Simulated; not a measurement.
# Lu: a single-point run

The task is a single-point run on Lu. The structure is shown as the input types it.

Method: DFT, PBE, PAW with the program's default frozen-core files, scalar-relativistic.

**Experimental background.**

The values below are compiled ones from reference works and refer to bulk metal. The hcp phase is the stable form of lutetium at ambient pressure.

At 297 K the lattice constants are a = 3.5052 Å and c = 5.5494 Å [1], so the axial ratio lies below the ideal value for close-packed spheres. Thermal expansion, much stronger along c than along a, and zero-point motion make this cell larger than a static one, by roughly 0.3 % in mean length.

The density is given as 9.842 g/cm³ [3], as 9.84 g/cm³ [4], and as 9.842 g/cm³ at 20 °C [5]. These figures differ only in rounding, and they match the density implied by the cell. Because reference works often copy one another, the agreement is not independent confirmation.

The standard entropy at 298 K is 51.0 J/(mol K) [6]. The 4f shell of lutetium is full, so this entropy contains no contribution from disordered 4f moments. The standard enthalpy of sublimation to gaseous atoms is 427.6 kJ/mol [7].

The bulk modulus at room temperature is 47.6 GPa [2].

Lutetium readily dissolves hydrogen, which expands the lattice, so measured values depend on the purity of the metal. The compiled values suit a general comparison with calculation better than a fine test.

Sources

[1] a printed reference work, on crystal structure data of rare earth metals
[2] a printed reference work, on magnetic and structural properties of rare earth metals
[3] a printed reference work, on physical and magnetic constants of rare-earth metals
[4] a printed reference work, on magnetic properties of rare earth metals
[5] a printed reference work, on unit conversions and physical properties of metals
[6] a printed reference work, on thermodynamic properties of rare-earth metals
[7] a printed reference work, on standard thermodynamic properties of inorganic substances

The runs below aren't set against these values.

## Step 1: Starting point

Symmetry: P6_3/mmc, No. 194, hexagonal system. Conventional cell: a = 6.577 Å, b = 6.577 Å, c = 10.431 Å, α = 90.00°, β = 90.00°, γ = 120.00°.

Coordinates:

```cif
data_structure
_symmetry_space_group_name_H-M 'P 1'
_symmetry_Int_Tables_number 1
_cell_length_a 6.5770
_cell_length_b 6.5770
_cell_length_c 10.4309
_cell_angle_alpha 90.000
_cell_angle_beta 90.000
_cell_angle_gamma 120.000
_cell_volume 390.76
loop_
_atom_site_label
_atom_site_type_symbol
_atom_site_fract_x
_atom_site_fract_y
_atom_site_fract_z
_atom_site_occupancy
Lu1 Lu 0.33333 0.66667 0.25000 1
Lu2 Lu 0.66667 0.33333 0.75000 1
```

## Step 2: The calculation

Contents of input.yaml:

```yaml
crystal:
  lattice:
    - [6.57700753, 0.0, 0.0]
    - [-3.28850377, 5.6958556, 0.0]
    - [0.0, 0.0, 10.43094724]
  atoms:
    - { symbol: Lu, position: [0.3333333333, 0.6666666667, 0.25] }
    - { symbol: Lu, position: [0.6666666667, 0.3333333333, 0.75] }
kpoints:
  mp_grid: { grid: [13, 13, 8] }
scf:
  occupations: { method: fermi_dirac, width: 0.03 }
  max_iter: 50
hamiltonian:
  xc: pbe
  pseudopotentials: { kind: paw }
output:
  forces: true
  stress: true
  eigenvalues: true
  efg: { contact_densities: true }
```

Launch:

```bash
$ dft run input.yaml --threads 1 --pin off --max-ram 2048MiB --backend cpu --events-out ev --progress --plain --runs-dir out
```

Q: Will this input give a usable result? If not, why, and what should change?

This run ends as converged, with warnings (gradients without spin orbit). That alone doesn't make the input a sound one.

A unit slip: numbers in bohr are taken as ångström. The shortest distance in the input is 6.45 Å, between atoms 1 (Lu) and 2 (Lu).

What to do: convert the lengths to the unit that the input reads.

Of two timed runs behind this (inputs of 2 atoms), the shorter took 14 s of wall time and the longer 74 s, on one thread (processor not recorded). The program was a development build.
